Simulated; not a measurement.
The cell below belongs to a search over invented structures; it isn't taken from experiment.

Input and command of a plane-wave DFT calculation:

```yaml
crystal:
  lattice:
    - [-3.6192531, 3.6192531, 2.11161466]
    - [3.6192531, -3.6192531, 2.11161466]
    - [3.6192531, 3.6192531, -2.11161466]
  atoms:
    - { symbol: Hf, position: [0.0, 0.0, 0.0] }
    - { symbol: B, position: [0.0, 0.5, 0.0] }
    - { symbol: B, position: [0.0, 0.0, 0.5] }
    - { symbol: B, position: [0.5, 0.5, 0.5] }
    - { symbol: B, position: [0.5, 0.0, 0.0] }
    - { symbol: B, position: [0.0, 0.64859563, 0.64859563] }
    - { symbol: B, position: [0.35140437, 0.0, 0.35140437] }
    - { symbol: B, position: [0.64859563, 0.0, 0.64859563] }
    - { symbol: B, position: [0.0, 0.35140437, 0.35140437] }
    - { symbol: B, position: [0.5, 0.71378466, 0.21378466] }
    - { symbol: B, position: [0.28621534, 0.5, 0.78621534] }
    - { symbol: B, position: [0.71378466, 0.5, 0.21378466] }
    - { symbol: B, position: [0.5, 0.28621534, 0.78621534] }
basis:
  ecutwfc: 420
kpoints:
  mp_grid: { grid: [6, 6, 6] }
hamiltonian:
  xc: pbe
scf:
  occupations: { method: gaussian, width: 0.1 }
  lower_state_search: "off"
output:
  forces: true
  stress: true
  eigenvalues: true
relax:
  adjacent_minimum: "off"
  f_tol: 0.04
  max_steps: 70
  cell: { stress_tol: 0.4 }
```

```bash
dft run input.yaml --threads 1 --pin off --max-ram 2560MiB --backend cpu --events-out ev --progress --plain --runs-dir out
```

Processor: Intel(R) Xeon(R) Processor @ 2.70GHz, 1 thread, on a host shared with other jobs.

Task: Estimate time, memory and problem size.

Result: About 2.4 min, peak memory 0.49 GiB. It solves 44 bands at 30 k points (after reduction by symmetry) with about 1913 plane waves (on the last cell), in 88 SCF iterations over 14 ionic steps.
